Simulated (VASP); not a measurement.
Set up this calculation in VASP 6.6.1, as the native input.

```
Task                   : single point
Functional             : optB86b-vdW
Potentials or basis    : VASP PAW PBE potentials, release 64 (Al, O)
Cutoff                 : 400 eV
k mesh                 : 1 × 1 × 1
Occupations            : gaussian, width 0.03 eV
Spin                   : no spin polarisation
Further INCAR settings : LREAL = Auto; ALGO = Fast; EDIFF = 1e-06; NBANDS = 238; ISYM = 0
```

The structure of Al2O3 lies in POSCAR:

```
Al2O3
1.0
    9.5180000000      0.0000000000      0.0000000000
   -4.7590000000      8.2428297932      0.0000000000
    0.0000000000      0.0000000000     23.6715122133
Al O
32 48
Direct
    0.0000000000      0.0000000000      0.1971000000
    0.3333000000      0.1667000000      0.3800000000
    0.3333000000      0.1667000000      0.2691000000
    0.1667000000      0.3333000000      0.4214000000
    0.0000000000      0.0000000000      0.3686000000
    0.3333000000      0.1667000000      0.1056000000
    0.1667000000      0.3333000000      0.1764000000
    0.1667000000      0.3333000000      0.2882000000
    0.0000000000      0.5000000000      0.1971000000
    0.3333000000      0.6667000000      0.3800000000
    0.3333000000      0.6667000000      0.2691000000
    0.1667000000      0.8333000000      0.4213000000
    0.0000000000      0.5000000000      0.3687000000
    0.3333000000      0.6667000000      0.1056000000
    0.1667000000      0.8333000000      0.1764000000
    0.1667000000      0.8333000000      0.2882000000
    0.5000000000      0.0000000000      0.1971000000
    0.8333000000      0.1667000000      0.3800000000
    0.8333000000      0.1667000000      0.2691000000
    0.6667000000      0.3333000000      0.4214000000
    0.5000000000      0.0000000000      0.3687000000
    0.8333000000      0.1667000000      0.1056000000
    0.6667000000      0.3333000000      0.1764000000
    0.6667000000      0.3333000000      0.2882000000
    0.5000000000      0.5000000000      0.1971000000
    0.8333000000      0.6667000000      0.3800000000
    0.8333000000      0.6667000000      0.2691000000
    0.6667000000      0.8334000000      0.4213000000
    0.5000000000      0.5000000000      0.3687000000
    0.8333000000      0.6667000000      0.1056000000
    0.6667000000      0.8333000000      0.1764000000
    0.6667000000      0.8333000000      0.2882000000
    0.1531000000      0.0000000000      0.1410000000
    0.0000000000      0.1531000000      0.1410000000
    0.3469000000      0.3469000000      0.1410000000
    0.4896000000      0.1673000000      0.3260000000
    0.3327000000      0.3223000000      0.3260000000
    0.1777000000      0.0104000000      0.3260000000
    0.3469000000      0.0086000000      0.4176000000
    0.9915000000      0.3384000000      0.4176000000
    0.1616000000      0.1531000000      0.4176000000
    0.0132000000      0.3340000000      0.2334000000
    0.1660000000      0.1792000000      0.2335000000
    0.3208000000      0.4868000000      0.2334000000
    0.1531000000      0.5000000000      0.1410000000
    0.0000000000      0.6531000000      0.1410000000
    0.3469000000      0.8469000000      0.1410000000
    0.4896000000      0.6674000000      0.3260000000
    0.3327000000      0.8223000000      0.3260000000
    0.1777000000      0.5104000000      0.3260000000
    0.3469000000      0.5086000000      0.4176000000
    0.9914000000      0.8384000000      0.4176000000
    0.1616000000      0.6531000000      0.4176000000
    0.0132000000      0.8340000000      0.2335000000
    0.1660000000      0.6792000000      0.2334000000
    0.3208000000      0.9868000000      0.2334000000
    0.6531000000      0.0000000000      0.1410000000
    0.5000000000      0.1531000000      0.1410000000
    0.8469000000      0.3469000000      0.1410000000
    0.9896000000      0.1673000000      0.3260000000
    0.8327000000      0.3223000000      0.3260000000
    0.6777000000      0.0103000000      0.3260000000
    0.8470000000      0.0086000000      0.4176000000
    0.4915000000      0.3384000000      0.4176000000
    0.6616000000      0.1531000000      0.4176000000
    0.5132000000      0.3340000000      0.2335000000
    0.6660000000      0.1792000000      0.2335000000
    0.8208000000      0.4868000000      0.2334000000
    0.6531000000      0.5000000000      0.1410000000
    0.5000000000      0.6531000000      0.1410000000
    0.8469000000      0.8469000000      0.1410000000
    0.9896000000      0.6674000000      0.3260000000
    0.8327000000      0.8223000000      0.3260000000
    0.6777000000      0.5104000000      0.3260000000
    0.8469000000      0.5086000000      0.4176000000
    0.4914000000      0.8384000000      0.4176000000
    0.6616000000      0.6531000000      0.4176000000
    0.5132000000      0.8340000000      0.2335000000
    0.6660000000      0.6792000000      0.2335000000
    0.8208000000      0.9868000000      0.2335000000
```

The cell was built by a generator and needn't be a form met in nature.

These files were run (other wordings do the same):

INCAR

```
SYSTEM = Al2O3
PREC = Accurate
ENCUT = 400
EDIFF = 1E-6
ISMEAR = 0
SIGMA = 0.03
LREAL = Auto
LASPH = .TRUE.
NELM = 60
ALGO = Fast
ISIF = 2
LWAVE = .FALSE.
LCHARG = .FALSE.
GGA = MK
LUSE_VDW = .TRUE.
AGGAC = 0.0
PARAM1 = 0.1234
PARAM2 = 1.0
NBANDS = 238
ISYM = 0
```

KPOINTS

```
Automatic mesh
0
G
  1 1 1
  0 0 0
```

Potentials or basis: VASP PAW PBE potentials, release 64 (Al, O).

Run with:

```console
$ cat potpaw_PBE.64/Al/POTCAR potpaw_PBE.64/O/POTCAR > POTCAR
$ mpirun -np 8 vasp_gam > vasp.out
```

It gave:

The largest force is 6.380 eV/Å and the band gap on the k mesh is 0.43 eV.

Caveat: the PAW data sets were made with another functional, which shifts forces and pressure a little.

Run time: 6.5 min on 8 MPI ranks on Intel(R) Xeon(R) Platinum 8488C (Sapphire Rapids), with other jobs on the host, peak memory 0.76 GiB a rank.
